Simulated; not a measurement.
Two free-standing sheets computed with an electronic-structure code: MgCl2 (1T monolayer, relaxed with r2SCAN, a = 3.640 Å); MoSi2As4 (MoSi2N4-type monolayer, relaxed with r2SCAN, a = 3.601 Å). Levels count from the vacuum; they are Kohn-Sham or hybrid levels of free sheets, without interface dipoles, strain from stacking or quasiparticle shifts. All cells are spin-unpolarised, without nuclear motion, and some may be hypothetical.

```csv
level,MgCl2 valence top (eV),MgCl2 conduction bottom (eV),MoSi2As4 valence top (eV),MoSi2As4 conduction bottom (eV)
PBE,-8.26,-2.17,-4.84,-4.24
r2SCAN,-8.67,-1.63,-5.04,-4.37
HSE06,-9.23,-1.75,-5.15,-4.29
PBE0,-9.62,-1.42,-5.44,-4.01
```

Work out the band offsets of the pair with HSE06.
Valence offset: -5.15 − (-9.23) = 4.08 eV, with MoSi2As4 on top. Conduction offset: |-1.75 − (-4.29)| = 2.54 eV, with MoSi2As4 lower.

Which type of alignment is that, and where do carriers collect?
Type I: both edges of MoSi2As4 lie inside the gap of MgCl2, so electrons and holes collect in MoSi2As4. All levels in the table give this type.

What is the lattice mismatch?
(3.601 − 3.640)/3.640 = -1.1 %, small enough for a commensurate stack with little strain.

Do the edges of MoSi2As4 straddle the water redox levels at pH 0, −4.44 and −5.67 eV?
The conduction bottom, -4.29 eV, lies 0.15 eV above H⁺/H₂, and the valence top, -5.15 eV, 0.52 eV above O₂/H₂O: no.

Spin-orbit coupling is left out.

The meshes of the hybrids are coarse, so their gaps aren't converged to the digits shown.

Time and hardware: 12 timed runs behind this (inputs of 3 to 7 atoms) needed 4.2 s to 11 min of wall time each (median 24 s), on 2 to 4 threads of AMD EPYC 7R13 (Zen 3) or Arm Neoverse V2, plus one NVIDIA H100 GPU for 4 of the runs. The hosts were shared, so the times are rough. The program was a development build.
